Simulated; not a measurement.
Computed with DFT PBE, scalar-relativistic, plane waves, PAW. All cells share a 420 eV cutoff and Γ-centred k meshes spaced at most about 0.3 Å⁻¹ (2π included). No spin polarisation in the final relaxations.

All energies are static (0 K, no zero-point motion).

Two forms of ZnCd3S4 were relaxed alike.

A.

```yaml
crystal:
  lattice:
    - [4.09631, 0.00000, 0.00000]
    - [0.00000, 4.10908, 5.81543]
    - [0.00000, -4.10908, 5.81543]
  atoms:
    - { symbol: Zn, position: [0.00000, 0.50010, 0.50010] }
    - { symbol: Cd, position: [0.00000, 0.00154, 0.00154] }
    - { symbol: Cd, position: [0.50000, 0.49756, 0.00247] }
    - { symbol: Cd, position: [0.50000, 0.00247, 0.49756] }
    - { symbol: S, position: [0.50000, 0.38690, 0.38690] }
    - { symbol: S, position: [0.00000, 0.85562, 0.38109] }
    - { symbol: S, position: [0.00000, 0.38109, 0.85562] }
    - { symbol: S, position: [0.50000, 0.87472, 0.87472] }
```

B.

```yaml
crystal:
  lattice:
    - [4.10013, 0.00000, 0.00000]
    - [-2.05007, 3.55082, 0.00000]
    - [0.00000, 0.00000, 13.48313]
  atoms:
    - { symbol: Zn, position: [0.66667, 0.33333, 0.24988] }
    - { symbol: Cd, position: [0.33333, 0.66667, 0.00946] }
    - { symbol: Cd, position: [0.33333, 0.66667, 0.49258] }
    - { symbol: Cd, position: [0.66667, 0.33333, 0.75090] }
    - { symbol: S, position: [0.33333, 0.66667, 0.19978] }
    - { symbol: S, position: [0.33333, 0.66667, 0.68224] }
    - { symbol: S, position: [0.66667, 0.33333, 0.42464] }
    - { symbol: S, position: [0.66667, 0.33333, 0.94052] }
```

Question: Which form is favoured at zero pressure, and by what margin per atom?

Answer: A is lower, by 5 meV/atom. A has Zn and Cd ordered on zinc blende sites, space group Amm2 (No. 38), 24.5 Å³/atom and a gap of 1.13 eV on its mesh; B has Zn and Cd ordered on wurtzite sites, space group P3m1 (No. 156), 24.5 Å³/atom and a gap of 1.19 eV. In A, Zn is surrounded by 4 S at 2.39–2.43 Å; around Cd on a site of symmetry mm2 lie 4 S at 2.52–2.55 Å; S on a site of symmetry mm2 has 2 Zn at 2.43 Å and 2 Cd at 2.58 Å; 3 more sites not described. In B, Zn has 4 S at 2.36–2.46 Å; around Cd on its first site lie 4 S at 2.54–2.57 Å; around S on its first site lie 3 Zn at 2.46 Å and 1 Cd at 2.57 Å; 5 more sites not described. Both come from invented guesses. A third cell relaxed alike, in I-42m, lies 12 meV/atom below the lower of the two.

Kohn–Sham gaps at this level usually fall short of measured ones. Cells relaxed within their symmetry can be saddle points.

Run times: 3 of the runs behind this (PBE cell relaxation; inputs of 8 atoms) took 81 s to 2 min of wall time each, on one thread of Intel Xeon Platinum 8488C (Sapphire Rapids). Launch command: `dft run input.yaml --threads 1 --pin off --max-ram 2560MiB --backend cpu --events-out ev --progress --plain --runs-dir out`. The hosts were shared, and the program was a development build.
